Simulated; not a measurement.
Theory: DFT PBE, scalar-relativistic, plane waves, PAW. All cells share a 420 eV cutoff and Γ-centred k meshes spaced at most about 0.3 Å⁻¹ (about 0.25 or finer for metals, 2π included). No spin polarisation in the final relaxations.

All energies are static (0 K, no zero-point motion). All come from trial cells, and lower structures may exist.

Question: These unrelaxed guesses for InGaP₂ are each relaxed within their symmetry. Order them by the energy at which they end, lowest first.
A.

Space group P-4m2 (No. 115). a = 3.904 Å, b = 3.904 Å, c = 5.521 Å, α = 90.00°, β = 90.00°, γ = 90.00°
```json
{"atom": "In", "site": "1c", "symmetry": "-4m2", "x": "0.5000", "y": "0.5000", "z": "0.5000"}
{"atom": "Ga", "site": "1a", "symmetry": "-4m2", "x": "0.0000", "y": "0.0000", "z": "0.0000"}
{"atom": "P", "site": "2g", "symmetry": "2mm.", "x": "0.5000", "y": "0.0000", "z": "0.7500"}
```

B.

Space group P3m1 (No. 156). a = 3.897 Å, b = 3.897 Å, c = 6.395 Å, α = 90.00°, β = 90.00°, γ = 120.00°
```json
{"atom": "In", "site": "1b", "symmetry": "3m.", "x": "0.3333", "y": "0.6667", "z": "0.0002"}
{"atom": "Ga", "site": "1c", "symmetry": "3m.", "x": "0.6667", "y": "0.3333", "z": "0.5002"}
{"atom": "P", "site": "1c", "symmetry": "3m.", "x": "0.6667", "y": "0.3333", "z": "0.8748"}
{"atom": "P", "site": "1b", "symmetry": "3m.", "x": "0.3333", "y": "0.6667", "z": "0.3748"}
```

C.

Space group P4/mmm (No. 123). a = 3.904 Å, b = 3.904 Å, c = 5.521 Å, α = 90.00°, β = 90.00°, γ = 90.00°
```csv
atom,site,symmetry,x,y,z
In,1a,4/mmm,0.0000,0.0000,0.0000
Ga,1d,4/mmm,0.5000,0.5000,0.5000
P,1b,4/mmm,0.0000,0.0000,0.5000
P,1c,4/mmm,0.5000,0.5000,0.0000
```

Answer: A (ends in P-4m2, 0 meV/atom), B (ends in P3m1, 19 meV/atom), C (ends in P4/mmm, 0.35 eV/atom).

Cells relaxed within their symmetry can be saddle points. Some candidate types were left out of the draw beforehand, so a known form may be missing.

Time and hardware: 3 of the runs behind this (PBE cell relaxation; inputs of 4 atoms) needed 44 to 93 s of wall time each, on one thread of AMD EPYC 7R43 (Zen 3). Launch command: `dft run input.yaml --threads 1 --pin off --max-ram 2560MiB --backend cpu --events-out ev --progress --plain --runs-dir out`. The hosts were shared, and the program was a development build.
